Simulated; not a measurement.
Computed with DFT PBE, scalar-relativistic, plane waves, PAW. All cells share a 420 eV cutoff and Γ-centred k meshes spaced about 0.3 Å⁻¹ or finer (0.25 for metals, 2π included). No spin polarisation.

This relaxed Cd4TeO3 cell comes from a structure search over trial cells.

```
CELL_PARAMETERS angstrom
-2.82079 2.82079 5.08478
2.82079 -2.82079 5.08478
2.82079 2.82079 -5.08478
ATOMIC_POSITIONS crystal
Cd 0.55934 0.14557 0.00000
Cd 0.14557 0.55934 0.00000
Cd 0.44066 0.44066 0.58623
Cd 0.85443 0.85443 0.41377
Te 0.00000 0.00000 0.00000
O 0.50000 0.50000 0.00000
O 0.75000 0.25000 0.50000
O 0.25000 0.75000 0.50000
```

**Question.** Does it survive phonon and random-displacement tests?

**Answer.** As far as tested, yes. The phonons at Γ show no imaginary mode. (Phonon run: 8×8×8 k mesh, Gaussian smearing of 0.10 eV.) After random moves of the atoms it relaxes back. Other q points weren't tested. The optical modes at Γ run from 51 to 398 cm⁻¹. Around Cd lie 3 O at 2.23–2.28 Å and 1 Te at 2.78 Å; Te has 4 Cd at 2.78 Å; around O on a site of symmetry -42m lie 4 Cd at 2.23 Å; O on a site of symmetry -4 is surrounded by 4 Cd at 2.28 Å.

Spin–orbit coupling, which can matter for Te, is left out. Phonons of metals hang on the k mesh and the smearing.

One of the runs behind this, the PBE cell relaxation (8 atoms in its input), needed 4 min of wall time on one thread of Intel Xeon 6975P-C (Granite Rapids), with a peak memory of 0.81 GiB. Launch command: `dft run input.yaml --threads 1 --pin off --max-ram 2560MiB --backend cpu --events-out ev --progress --plain --runs-dir out`. The host was shared with other jobs. The program was a development build.
